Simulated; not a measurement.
A run on AlP in the wurtzite structure left the output below. The cell was relaxed with r2SCAN and then strained (epitaxial +5.0 % in the xy plane, free normal strain -2.11 %), with the atoms relaxed again with r2SCAN; k points keep the names of the unstrained zone.

Structure:
```xyz
4
Lattice="4.0599 0.0000 0.0000 -2.0299 3.5160 0.0000 0.0000 0.0000 6.2179" Properties=species:S:1:pos:R:3 pbc="T T T"
Al    0.0000    2.3440   -0.0278
Al    2.0299    1.1720    3.0811
P     0.0000    2.3440    2.3596
P     2.0299    1.1720    5.4685
```

Main lines of the log:
```
scf.n_extra_bands = 5 over 8 filled bands (N_el = 16.0): the run solves 13 bands
Pseudopotential: Al, paw, valence charge 3, recommended cutoff 420 eV
Pseudopotential: P, paw, valence charge 5, recommended cutoff 420 eV
Crystal: 4 atoms, lattice volume = 88.758 Å³
Basis set: ecut = 420 eV, 1725 PW (Γ)
Bands: 13, of which v1, the nominal top of the filled ones, is band 8 counted from 1 (7 counted from 0)
Symmetry: 12 space group operations
Space group: P63mc (ITA 186)
k-points: 21 of 144 (time reversal used)
[warm-up without exact exchange]
SCF 1 stopped early in 2 iterations: F = -2588.683946 eV  dr2 = 6.85e-5
[exact exchange on]
Exchange kernel: α = 0.2500, screened, ω = 0.2079 Å⁻¹, Wigner–Seitz truncation, v(0) = 1046.7798 eV·Å³, q-mesh 6×6×4
SCF 2 stopped early in 6 iterations: F = -2590.631220 eV  dr2 = 3.05e-7
hybrid outer 1: dexx = +5.811e-3 eV, tail = 3.00e-6 eV
SCF 3 converged in 3 iterations: F = -2590.631244 eV  dr2 = 8.87e-10
hybrid outer 2: dexx = +1.126e-7 eV, tail = 2.65e-9 eV, Δε = 9.48e-4 eV, ΔF = 1.00e-4 eV/Å
Free energy (F): -2590.631244 eV
Fermi energy:    4.061819 eV
--- Per-component energies (eV) ---
  E_band       = -14.078828
  E_kinetic    = 182.758937
  E_local      = -177.981812
  E_nonlocal   = 86.129413
  E_hartree    = 54.491550
  E_xc         = -164.334167
  E_vxc        = -145.024577
  E_exx        = -23.210294
  E_paw        = -2088.195346
  E_vpaw       = -22.523262
  E_ewald      = -460.048527
  E_core_change = -0.241000
--- Forces (eV/Å), atoms counted from 1 ---
  atom   1  Al      0.00000      0.00000    -0.01726
  atom   2  Al      0.00000      0.00000    -0.01726
  atom   3  P       0.00000      0.00000      0.01722
  atom   4  P       0.00000      0.00000      0.01722
--- Stress (GPa, compression-positive) ---
       -8.733990       0.000000       0.000000
        0.000000      -8.733990       0.000000
        0.000000       0.000000      -0.327241
  P = ⅓ Tr σ = -5.9317 GPa (-59.317 kbar)
--- Band table (eV; the first three rows and the last of 21) ---
  k-point 0: bands = […, -1.7803, 2.6113, 2.6113, 3.7950, 3.7950, 4.0618, 6.1240, 7.3993, 8.6426, 8.6426, …]
  k-point 1: bands = […, -0.9950, 2.7552, 2.7552, 2.8285, 3.5845, 3.5845, 6.4046, 7.9034, 8.7593, 8.7593, …]
  k-point 2: bands = […, 0.7842, 0.7842, 3.1376, 3.1376, 3.1376, 3.1376, 7.1897, 7.1897, 9.2206, 9.2206, …]
  k-point 20: bands = […, -1.7048, -1.7048, 0.5117, 0.5117, 2.9095, 2.9095, 8.0306, 8.0306, 9.8499, 9.8499, …]
```

Levels at the listed points, from bands.tsv (eV from the Fermi energy, bands near the gap, counted from 0):
```tsv
# k_distance	band_3	band_4	band_5	band_6	band_7	band_8	band_9	band_10	band_11
# fermi_ev = 4.061819
# [0, 0, 0] at k_distance = 0.000000
# [0.5, 0, 0] at k_distance = 0.893520
# [0.3333333333, 0.3333333333, 0] at k_distance = 1.409394
# [0, 0, 0.5] at k_distance = 2.558211
# [0.5, 0, 0.5] at k_distance = 3.451731
# [0.3333333333, 0.3333333333, 0.5] at k_distance = 3.967605
# levels_relative_to = fermi_ev
0.000	-1.451	-1.451	-0.267	-0.267	0.000	2.062	3.338	4.581	4.581
0.894	-4.701	-3.727	-2.640	-2.127	-1.018	2.215	4.046	4.845	5.334
1.409	-4.973	-4.319	-2.795	-2.795	-2.369	3.137	6.475	6.475	6.516
2.558	-3.278	-0.924	-0.924	-0.924	-0.924	3.128	3.128	5.159	5.159
3.452	-5.891	-1.971	-1.971	-1.579	-1.579	2.897	2.897	4.108	4.108
3.968	-5.767	-3.550	-3.550	-1.152	-1.152	3.969	3.969	5.788	5.788
```
In order the rows are Γ, M, K, A, L, H.

**Question.** Reconstruct the input.

**Answer.**
```yaml
crystal:
  # lattice and atoms as above
kpoints:
  mp_grid: { grid: [6, 6, 4] }
  band_path:
    path:
      - [0.0, 0.0, 0.0]
      - [0.5, 0.0, 0.0]
      - [0.3333333333, 0.3333333333, 0.0]
      - [0.0, 0.0, 0.5]
      - [0.5, 0.0, 0.5]
      - [0.3333333333, 0.3333333333, 0.5]
    npoints: 1
hamiltonian:
  xc: hse06
scf:
  occupations: { method: fixed }
  n_extra_bands: 5
output:
  forces: true
  stress: true
  eigenvalues: true
```
The exchange loop and the term E_exx show exact exchange. A single point prints forces and stress when the output block asks for them. Close relatives of this functional can't be ruled out from these lines alone. Keys that aren't typed take their defaults; thresholds and the kind of smearing can't be read off these lines.

Command: `dft run input.yaml --threads 4 --pin off --max-ram 4608MiB --backend cpu --events-out ev --progress --plain --runs-dir out`. It took 61 s on 4 threads of Intel(R) Xeon(R) Processor @ 2.70GHz (shared host), load about 0.9 per core; peak host memory 1.6 GiB.

All values are calculated for a non-magnetic cell, which may be hypothetical.

The stress of a hybrid is loosely converged in these runs.

The meshes of the hybrids are coarse, so their gaps aren't converged to the digits shown.
